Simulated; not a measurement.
These are results of DFT PBE, scalar-relativistic, plane waves, PAW, not measurements. All cells share a 420 eV cutoff and Γ-centred k meshes spaced at most about 0.3 Å⁻¹ (about 0.25 or finer for metals, 2π included). Collinear spin in cells that started with moments and kept them past the coarse steps, no spin elsewhere.

Temperature and zero-point effects are left out.

Two relaxed structures of SrFeTe2:

A. (site moments Fe 3.4; Te 0.1 (×2) μB)

```yaml
crystal:
  lattice:
    - [4.32339, 0.00000, 0.00000]
    - [-2.16169, 3.74417, 0.00000]
    - [0.00000, 0.00000, 7.24640]
  atoms:
    - { symbol: Sr, position: [0.00000, 0.00000, 0.50000] }
    - { symbol: Fe, position: [0.00000, 0.00000, 0.00000] }
    - { symbol: Te, position: [0.33333, 0.66667, 0.20173] }
    - { symbol: Te, position: [0.66667, 0.33333, 0.79827] }
```

B. (site moments Fe 3.4; Te 0.1 (×2) μB)

```yaml
crystal:
  lattice:
    - [4.16459, 0.00000, 0.00000]
    - [-2.08229, 3.60664, 0.00000]
    - [0.00000, 0.00000, 7.86563]
  atoms:
    - { symbol: Sr, position: [0.33333, 0.66667, 0.50000] }
    - { symbol: Fe, position: [0.66667, 0.33333, 0.00000] }
    - { symbol: Te, position: [0.00000, 0.00000, 0.21314] }
    - { symbol: Te, position: [0.00000, 0.00000, 0.78686] }
```

Task: Which is lower in energy, and by how much?

Result: A is lower, by 180 meV/atom. A has Sr and Fe ordered on nickel arsenide sites, space group P-3m1 (No. 164), 29.3 Å³/atom and no gap on its mesh; B has space group P-6m2 (No. 187), 29.5 Å³/atom and no gap. Counting Te atoms around Fe and Sr (those within 1.25 times the shortest such distance or 1.15 times the sum of covalent radii), A and B both have Sr 6, Fe 6. Both come from invented guesses.

These runs have no spin–orbit coupling, which can matter for Te. Another magnetic order may lie lower. Cells relaxed within their symmetry can be saddle points.

Time and hardware: of two of the runs behind this (PBE cell relaxation; inputs of 4 atoms), the shorter took 3.7 min of wall time and the longer 4.8 min, on one thread of Arm Neoverse V2. Launch command: `dft run input.yaml --threads 1 --pin off --max-ram 2560MiB --backend cpu --events-out ev --progress --plain --runs-dir out`. The hosts were shared, and the program was a development build.
